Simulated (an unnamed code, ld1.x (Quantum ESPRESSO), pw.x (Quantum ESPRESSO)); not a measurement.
**Equation-of-state test of one PAW potential (Rb (Z = 37))**

ld1.x (Quantum ESPRESSO) 7.5 input, shortened:

```
&input
   title='Rb', zed=37., rel=1, dft='PBE', iswitch=3,
   config='[Kr] 4d-2 5s1 5p0'
 /
 &inputp
   pseudotype=3, lpaw=.true., tm=.true., lloc=-1, rcloc=3.15,
   nlcc=.true., new_core_ps=.true., rcore=1.50,
   which_augfun='PSQ', rmatch_augfun_nc=.true.
 /
6
4S  1  0   2.00   0.00  2.80  3.05  0.0
5S  2  0   1.00   0.00  2.80  3.05  0.0
4P  2  1   6.00   0.00  2.32  2.46  0.0
5P  3  1   0.00   0.00  2.32  2.46  0.0
4D  3  2  -2.00  -0.05  2.05  2.85  0.0
4D  3  2  -2.00   2.00  2.05  2.85  0.0
 &test
   configts(1)='4s2 4p6 5s1 5p0'
 /
```

Atomic tests: cutoffs needed: 12 Ry and 21 Ry (the cutoffs (Ry, on a coarse ladder) from which the occupation-weighted sum of valence levels, in a spherical-Bessel basis at the reference potential, stays within 10 and 1 mRy of its value at 400 Ry); ghost test: no extra level below or beside the all-electron valence levels (s, p, d, f tested) (spherical-Bessel basis up to 400 Ry, 20 bohr box); configuration tests: test run stopped at test 4 of 5 (negative rho).

Crystal test: fcc Rb in pw.x 7.5, no spin, 8³ k-points, Fermi–Dirac smearing 0.01 Ry, cutoffs 40/320 Ry. The reference is all-electron LAPW (unnamed code) with the same functional, mesh and smearing; V0 and B0 come from Birch–Murnaghan fits to the pressures at five volumes. Errors are pseudo minus all-electron; Δ is the rms difference of the E(V) curves that follow from these fits, minima aligned, over ±6 % about the mean V0. Mesh and smearing are coarse, so the numbers serve the comparison and aren't converged zero-temperature values; the lattice is a test structure that the element need not adopt.

```csv
V (Å³/atom),P all-electron (GPa),P pseudo (GPa)
87.503,0.15,0.15
89.805,0.07,0.08
92.108,-0.00,0.01
94.411,-0.07,-0.06
96.713,-0.12,-0.11
```

All-electron: a0 = 7.166 Å (V0 = 91.99 Å³/atom), B0 = 2.7 GPa.

Pseudopotential: mean pressure error (GPa): +0.01; a0 (Å): 7.174; a0 error (%): +0.12; B0 error (%): -2.6; Δ (meV/atom): 0.2. Atomic configuration tests: test run stopped at test 4 of 5 (negative rho).

Q: At the middle volume, how do free energy and pressure move when the wave cutoff is lowered (ecutrho held at 320 Ry)?

A:

```csv
cutoff (Ry),shift of F (meV/atom),shift of P (GPa)
18,+17.2,-0.03
24,+2.8,-0.02
32,+1.2,-0.00
```

The run at the middle volume (29 k-points, 12 iterations) took about 24 s on one core of a shared host (Neoverse-V2, 32 threads, 247 GiB, load 21).
